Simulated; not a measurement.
## ReO3-type CrF3

Level of theory: DFT, PBE+U (U_eff = 3.7 eV on Cr 3d), scalar-relativistic, collinear spin; plane waves to 420 eV with PAW datasets, 4×4×4 k-mesh, Gaussian smearing of 0.05 eV. The datasets are the program's generated set soft_2.

```xyz
4
Lattice="3.8640 0.0000 0.0000 0.0000 3.8640 0.0000 0.0000 0.0000 3.8640" Properties=species:S:1:pos:R:3 pbc="T T T"
Cr    0.0000    0.0000    0.0000
F     1.9320    0.0000    0.0000
F     0.0000    0.0000    1.9320
F     0.0000    1.9320    0.0000
```

The start was a prototype's sites filled with these elements, not a measured cell. The ideal cubic cell shuts out tilts of the octahedra, which such structures often take.

Starting moments: Cr 2.7 μB on each such atom, all parallel.

The open shells were started in several ways at this geometry:
- carried from the relaxation
- from atoms, symmetry kept, no search for lower states
- from atoms, default search
- from atoms, wider search

(1) Do they end in different states?

Answer:

(1) No. All 4 end within 0.5 meV/atom, with a gap of 2.04 eV, spin moments Cr 2.42 μB and occupations Cr1 up: 0.23 0.23 0.97 0.97 0.97; Cr1 down: 0.08 0.08 0.08 0.18 0.18.

Open d and f shells can converge to several self-consistent states; this is the one that the run reached. Site moments are of spin, integrated over atomic spheres.

Run times: 5 of the runs behind this (inputs of 4 to 8 atoms) took 1.2 to 56 s of wall time each (median 2.5 s), on 2 threads of Intel Xeon Platinum 8375C (Ice Lake). Launch command: `dft run input.yaml --threads 2 --pin off --max-ram 2662MiB --backend cpu --events-out ev --progress --plain --runs-dir out`. The hosts were shared, and the program was a development build.
